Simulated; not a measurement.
# A decomposition energy, worked out: LiC

These are results of DFT PBE, scalar-relativistic, plane waves, PAW, not measurements. All cells share a 420 eV cutoff and Γ-centred k meshes spaced at most about 0.3 Å⁻¹ (about 0.25 or finer for metals, 2π included). No spin polarisation.

Formation energies are uncorrected and refer to the elements' standard structures at the same level.

All energies are static (0 K, no zero-point motion). In LiC6 P6/mmm an odd number of electrons in the primitive cell allows no gap without spin; a larger cell or a magnetic state could open one. The reference form of C is held partly by dispersion forces, which this level lacks.

A trial structure of LiC (reached from: 4-, 6-connected net, elements by coordination; relaxed: space group Pnma (No. 62), a = 6.190 Å, b = 2.563 Å, c = 4.299 Å) has a formation energy of 0.123 eV/atom. It holds C–C chains (shortest 1.45 Å). At its composition the lowest mixture among the elements and 3 reference phases computed alike (others may be missing) consists of these:

```json
{"phase": "Li (solid)", "source": "element", "ΔE_f (eV/atom)": "-0.004"}
{"phase": "LiC6 (P6/mmm)", "source": "Materials Project", "ΔE_f (eV/atom)": "-0.009"}
```

The lowest database cell of Li (-0.004) lies slightly below the reference, hence the non-zero entry.

Q: Write the balanced decomposition and find its energy per atom, per formula unit and per mole of formula units.

A: Balancing Li and C gives 6 LiC → 5 Li + LiC6. The left side holds 12 atoms, and the products take 5/12 (Li) and 7/12 (LiC6) of them. The mixture therefore lies at 5/12 × (-0.004) + 7/12 × (-0.009) = -0.007 eV/atom. The reaction energy is -0.007 − (0.123) = -0.130 eV/atom. Times 2 atoms that is -0.260 eV per LiC, and times 96.485 it is -25 kJ per mole of LiC. Decomposition is downhill, so the trial structure is unstable against this mixture.
